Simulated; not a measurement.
## Will it converge? KRuO₄

We look at KRuO₄: a thin unrelaxed slab with vacuum, with 12 atoms per cell.

```yaml
crystal:
  lattice:
    - [5.62098, 0.00000, 0.00000]
    - [2.96104, 7.19290, 0.00000]
    - [0.00000, 0.00000, 13.95040]
  atoms:
    - { symbol: Ru, position: [0.07013, 0.87786, 0.14221] }
    - { symbol: Ru, position: [0.35008, 0.28964, 0.23375] }
    - { symbol: K, position: [0.64341, 0.70263, 0.32887] }
    - { symbol: K, position: [0.78032, 0.45074, 0.04953] }
    - { symbol: O, position: [0.38268, 0.71430, 0.16289] }
    - { symbol: O, position: [0.33585, 0.08433, 0.29987] }
    - { symbol: O, position: [0.86576, 0.79048, 0.07063] }
    - { symbol: O, position: [0.48945, 0.24638, 0.11818] }
    - { symbol: O, position: [0.03025, 0.44723, 0.21961] }
    - { symbol: O, position: [0.07551, 0.07364, 0.07705] }
    - { symbol: O, position: [0.54853, 0.37316, 0.30793] }
    - { symbol: O, position: [0.92642, 0.90807, 0.26222] }
```

Numbers behind element symbols give the atom's place in this list.

Method: development build ahead of 0.2.0, DFT, PBE, PAW, plane waves, scalar-relativistic.

```json
{
 "Plane-wave cutoff": "420 eV",
 "k-point mesh": "4×3×1 (Γ-centred)",
 "Occupations": "Fermi–Dirac smearing, 0.05 eV",
 "Spin": "off"
}
```

The starting density is a sum of atomic densities corrected by a trained network, so it is already close to self-consistency.

Default run: converged in 12 iterations, without spin polarisation. The search for lower states is off, and runs that name a mixer don't switch to direct minimisation.

(1) What happens with Fermi–Dirac width 0.001 eV, no switch to direct minimisation (limit 70 iterations)?

(2) What happens with Fermi–Dirac smearing, width 0.15 eV (limit 70 iterations)?

(3) Change to linear mixing, β 0.7, Kerker (limit 70 iterations). Does it converge, and to what?

(4) What happens with Anderson, β 0.8, history 8, no preconditioner (limit 70 iterations)?

(5) Rank these settings by the iterations they needed, fewest first.
A. default SCF settings
B. Anderson, β 0.8, history 8, no preconditioner
C. Anderson, β 0.5, history 4, no preconditioner

## Answers

(1) Converged in 13 iterations: free energy shifted by +6.6 meV/atom, zero-width estimate shifted by +1.0 meV/atom, forces change by up to 0.045 eV/Å.

(2) Converged in 9 iterations: free energy shifted by -30.0 meV/atom, zero-width estimate shifted by -10.2 meV/atom, forces change by up to 0.055 eV/Å.

(3) Not converged after 70 iterations. The run falls into a cycle of 2 steps and the residual stays around 5e+02 eV: the energy estimate swings by 0.26 eV, as each step overshoots and the next one undoes it.

(4) Converged in 18 iterations: the same free energy.

(5) A (12), B (18), C (22).

Cost: 6 timed runs behind this (inputs of 12 atoms; 1 unconverged or failed) lasted 15 s to 4.4 min of wall time each (median 25 s), on 2 threads of Intel Xeon at 2.5 GHz (Skylake/Cascade Lake). Launch command: `dft run input.yaml --threads 2 --pin off --max-ram 5120MiB --backend cpu --events-out ev --progress --plain --runs-dir out`. The hosts were shared with other jobs.
